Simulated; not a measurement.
An input:

```yaml
crystal:
  lattice:
    - [12.0, 0.0, 0.0]
    - [0.0, 12.3, 0.0]
    - [0.0, 0.0, 12.6]
  atoms:
    - { symbol: Cl, position: [0.5, 0.5, 0.4209954978] }
    - { symbol: Cl, position: [0.5, 0.5, 0.5790045022] }
hamiltonian:
  xc: r2scan0
  pseudopotentials:
    kind: paw
    paw:
      Cl: "pseudopotentials/Cl.paw"
basis:
  ecutwfc: 500
  fft_grid_basis: typed
kpoints:
  mp_grid: { grid: [1, 1, 1], shift: [0, 0, 0] }
magnetization:
  spin_polarized: false
scf:
  occupations: { method: fermi_dirac, width: 0.01 }
```

Output

```
Engine: dft, x86_64-unknown-linux-gnu
Pseudopotentials: kind: paw
Pseudopotential: Cl, paw, valence charge 7, recommended cutoff 500 eV (meta_gga) 
Functional definition: r2SCAN0
  parameter a = 0.25
  parameter k0 = 0.174
  parameter k1 = 0.065
  parameter a1 = 4.9479
  exchange = (1 - a)*r2scan_x(k0 = k0, k1 = k1, a1 = a1) + a*exact_x
  correlation = r2scan_c
Crystal: 2 atoms, lattice volume = 1859.760 Å³
Basis set: ecut = 500 eV, 47207 PW (Γ), exchange–correlation on 360×360×384 points (64 copies of the dense FFT grid, shifted against one another)
Bands: 11, of which v1, the nominal top of the filled ones, is band 7 counted from 1 (6 counted from 0)
Symmetry: 8 space group operations
Space group: Pmmm (ITA 47), of the structure as read, at distance tolerance 1.2e-4 Å
k-points: 1
Non-local potential: Cl, projectors of the file, l = 0: 2, l = 1: 2, l = 2: 2
PAW form: soft (Blöchl's): semilocal exchange-correlation on the pseudo side does not see the compensation charge
PAW frozen core: Cl, regenerated for the run's functional, and the local potential with it (the file was generated under x = pbe(κ = 0.804, μ = 0.2195149727645171), c = pbe(β = 0.06672455060314922))
PAW one-centre angular grid: Cl, 302 points (default); XC on 160 Gauss nodes
Initial density: superposition of atomic densities (neutral atoms: chi_scale 0, normalization atom), corrected by the library's trained network
Initial wavefunctions: pseudopotential atomic-orbital guess
Functional: x = r2scan, c = r2scan; τ floored in thin density (d = 2e-4 eV/Å³), warm-up for x = 0.75 r2scan + 0.25 exact, c = r2scan; τ floored in thin density (d = 2e-4 eV/Å³)
SCF iter   1: F=—  HF=-2167.029208 eV  |F-HF|=—  |Δ(HF+E_count)|=         —  Δρ=8.90e-4  dr2=8.36e-3  dr2_τ=3.94e-2  ethr=1.77e-3  ⟨swp⟩=19.0  Hψ=71  notcnv=0
SCF iter   2: F=—  HF=-2167.034787 eV  |F-HF|=—  |Δ(HF+E_count)|=   5.58e-3  Δρ=4.13e-4  dr2=1.43e-3  dr2_τ=6.38e-5  ethr=5.97e-5  ⟨swp⟩=4.0  Hψ=35  notcnv=0  defer=3
iter 3 solved again at ethr=3.52e-7 eV; its pass at ethr=1.02e-5 eV (dr2=4.92e-5 eV) is discarded
SCF iter   3: F=-2167.035746 eV  HF=-2167.035642 eV  |F-HF|=1.04e-4  |Δ(HF+E_count)|=   8.56e-4  Δρ=6.93e-5  dr2=5.26e-5  dr2_τ=2.94e-6  ethr=3.52e-7  ⟨swp⟩=4.0  Hψ=60  notcnv=0  defer=3
SCF 1 stopped early in 3 iterations: F = -2167.035746 eV  dr2 = 5.26e-5
Initial density: handed on by an earlier stage of this run
Initial wavefunctions: those handed on with the density
Functional: x = 0.75 r2scan + 0.25 exact, c = r2scan; τ floored in thin density (d = 2e-4 eV/Å³)
Exchange kernel: α = 0.2500, full range, Wigner–Seitz truncation, v(0) = 5181.9879 eV·Å³, q-mesh 1×1×1, nearest image of the exchange supercell L = 12.00 Å, pair-density grid 54×60×60, without the augmentation charges, whose exchange is taken in its separable form (sized by the pseudopotential files, 90×90×90 at the most)
Frozen-core exchange: fock
SCF iter   1: F=—  HF=-2166.652153 eV  |F-HF|=—  |Δ(HF+E_count)|=         —  Δρ=4.29e-4  dr2=1.49e-3  dr2_τ=4.62e-4  ethr=3.76e-6  ⟨swp⟩=20.0  Hψ=75  notcnv=1
SCF iter   2: F=—  HF=-2166.651757 eV  |F-HF|=—  |Δ(HF+E_count)|=   3.96e-4  Δρ=1.11e-4  dr2=1.84e-4  dr2_τ=7.35e-6  ethr=3.76e-6  ⟨swp⟩=12.0  Hψ=45  notcnv=0
SCF iter   3: F=—  HF=-2166.653224 eV  |F-HF|=—  |Δ(HF+E_count)|=   1.47e-3  Δρ=6.18e-5  dr2=2.72e-5  dr2_τ=1.55e-6  ethr=6.14e-7  ⟨swp⟩=5.0  Hψ=39  notcnv=0  defer=2
SCF iter   4: F=—  HF=-2166.653225 eV  |F-HF|=—  |Δ(HF+E_count)|=   1.25e-6  Δρ=1.13e-5  dr2=2.85e-6  dr2_τ=3.59e-8  ethr=1.86e-7  ⟨swp⟩=10.0  Hψ=30  notcnv=0
SCF iter   5: F=-2166.653249 eV  HF=-2166.653250 eV  |F-HF|=3.20e-7  |Δ(HF+E_count)|=   2.49e-5  Δρ=8.66e-6  dr2=7.12e-7  dr2_τ=2.22e-8  ethr=5.79e-9  ⟨swp⟩=4.0  Hψ=35  notcnv=0
SCF 2 stopped early in 5 iterations: F = -2166.653249 eV  dr2 = 7.12e-7
hybrid outer 1: dexx = +1.614e-3 eV, tail = 2.81e-6 eV
Exchange kernel: α = 0.2500, full range, Wigner–Seitz truncation, v(0) = 5181.9879 eV·Å³, q-mesh 1×1×1, nearest image of the exchange supercell L = 12.00 Å, pair-density grid 54×60×60, without the augmentation charges, whose exchange is taken in its separable form (sized by the pseudopotential files, 90×90×90 at the most)
Frozen-core exchange: fock
SCF iter   1: F=—  HF=-2166.653263 eV  |F-HF|=—  |Δ(HF+E_count)|=         —  Δρ=2.97e-6  dr2=6.67e-8  dr2_τ=3.06e-8  ethr=1.00e-7  ⟨swp⟩=20.0  Hψ=58  notcnv=1
SCF iter   2: F=-2166.653263 eV  HF=-2166.653263 eV  |F-HF|=5.63e-10  |Δ(HF+E_count)|=   9.51e-9  Δρ=1.69e-6  dr2=1.53e-8  dr2_τ=2.55e-9  ethr=4.72e-10  ⟨swp⟩=3.0  Hψ=28  notcnv=0
SCF 3 converged in 2 iterations: F = -2166.653263 eV  dr2 = 1.53e-8
hybrid outer 2: dexx = +1.978e-8 eV, tail = 3.83e-8 eV, Δε = 6.03e-4 eV (about 1.06e-4 eV left of the loop's levels)
hybrid SCF converged: 2 outer / 7 inner (+3 warm-up), last move |dexx| = 1.98e-8 eV, tail = 3.83e-8 eV
Stability not checked: this state was not tested for a lower state beside it, because the functional holds exact exchange (a hybrid, or Hartree-Fock), whose exchange loop this test does not read (fock_operator; see scf.lower_state_search)
Free energy (F): -2166.653263 eV
Frozen-core exchange: fock
Harris-Foulkes:  -2166.653263 eV  (|F-HF|=5.63e-10)
Internal energy: -2166.653263 eV  (E = F + TS)
E sigma→0 (E₀):  -2166.653263 eV
Fermi energy:    -5.775537 eV
--- Per-component energies (eV) ---
  E_band       = -205.290876
  E_kinetic    = 318.335103
  E_local      = -1755.344208  (includes V_loc(G=0)·N_el)
  E_nonlocal   = 56.794127
  E_hartree    = 719.482819
  E_xc         = -158.539955
  E_vxc        = -202.258511  (∫ρ·V_xc dr)
  E_exx        = -35.793391  (= α·E_x^exact, valence–valence)
  E_paw        = -1343.136201  (= ΣΔE_a)
  E_vpaw       = -0.091117  (= ΣTr[D̂ρ^β])
  E_aug_tail   = 0.000074  (compensation charges beyond the density's cutoff)
  E_vtau       = 9.896191  (kinetic-family band-sum trace: ∫τ·v_τ [+ j·A + Jᵃ·Aᵃ] dr)
  E_ewald      = 31.936802
  E_core_change = -0.388432  (= ΣΔE_core)
  E_smearing   = -0.000000  (= −TS)
  E_closure    = 0.000000  (closes the sum)
  Σ components = -2166.653263   (vs F -2166.653263, Δ=0.00e0)
--- Band table (eV) ---
  k-point 0: bands = ["-26.6909", "-21.9576", "-13.3447", "-11.6484", "-11.6484", "-8.6777", "-8.6777", "-2.8803"]
  guard bands above this table: 3 of the run's 11 bands. The solve was not asked for them (output.publish_guard_bands: true or output.eigenvalues: true publishes all)
```

Time and hardware: the run behind this (2 atoms in its input) took 10 s of wall time on 4 threads (processor not recorded). The program was a development build.
